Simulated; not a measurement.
All numbers below come from DFT PBE, scalar-relativistic, plane waves, PAW. All cells share a 420 eV cutoff and Γ-centred k meshes spaced at most about 0.3 Å⁻¹ (about 0.25 or finer for metals, 2π included). No spin polarisation.

These are static total energies at zero pressure.

Question: Order these relaxed structures of BiSe4 by energy, lowest first, with the energy over the lowest of them.
A.

```
Bi Se
1.0
     2.07209    1.19632   19.19730
    -2.07209    1.19632   19.19730
     0.00000   -2.39265   19.19730
Bi Se
2 8
Direct
  0.29920 0.29920 0.29920
  0.70080 0.70080 0.70080
  0.60498 0.60498 0.60498
  0.39502 0.39502 0.39502
  0.00000 0.00000 0.00000
  0.80475 0.80475 0.80475
  0.50000 0.50000 0.50000
  0.19525 0.19525 0.19525
  0.88236 0.88236 0.88236
  0.11764 0.11764 0.11764
```

B.

```
Bi Se
1.0
    -4.25862    4.25862    2.22870
     4.25862   -4.25862    2.22870
     4.25862    4.25862   -2.22870
Bi Se
1 4
Cartesian
  0.0000 0.0000 0.0000
  1.6604 2.4380 0.0000
  6.0793 1.6604 0.0000
  2.5982 1.8206 2.2287
  -1.8206 2.5982 2.2287
```

C.

```
Bi Se
1.0
     2.09982    1.21233    8.50833
    -2.09982    1.21233    8.50833
     0.00000   -2.42467    8.50833
Bi Se
1 4
Direct
  0.00000 0.00000 0.00000
  0.59938 0.59938 0.59938
  0.40062 0.40062 0.40062
  0.18959 0.18959 0.18959
  0.81041 0.81041 0.81041
```

Answer: A (0 meV/atom), C (29 meV/atom), B (114 meV/atom). Forms: A R-3m; C R-3m; B I4/m. Counting Se atoms around Bi (those within 1.25 times the shortest such distance or 1.15 times the sum of covalent radii, 1.27 where that leaves under three): A has Bi 6; C has Bi 6; B has Bi 4. B holds Se–Se chains (shortest 2.50 Å) (bonds between like non-metal atoms; other contacts aren't counted). All come from invented guesses. The lowest form computed isn't among them: it has space group P4/mcc (No. 124), 28.4 Å³/atom and lies 31 meV/atom below the best shown.

The k mesh leaves some 4 meV/atom of noise in the energy of each metallic cell. Weakly bound directions are ill-defined at this level, which has no dispersion term (R-3m at 28.6 Å³/atom, R-3m at 26.0 Å³/atom), and this can change margins and order among such cells. Spin–orbit coupling, which can matter for Bi, is left out. In R-3m at 26.0 Å³/atom, I4/m an odd number of electrons in the primitive cell allows no gap without spin; a larger cell or a magnetic state could open one. Cells relaxed within their symmetry can be saddle points. Some candidate types were left out of the draw beforehand, so a known form may be missing.
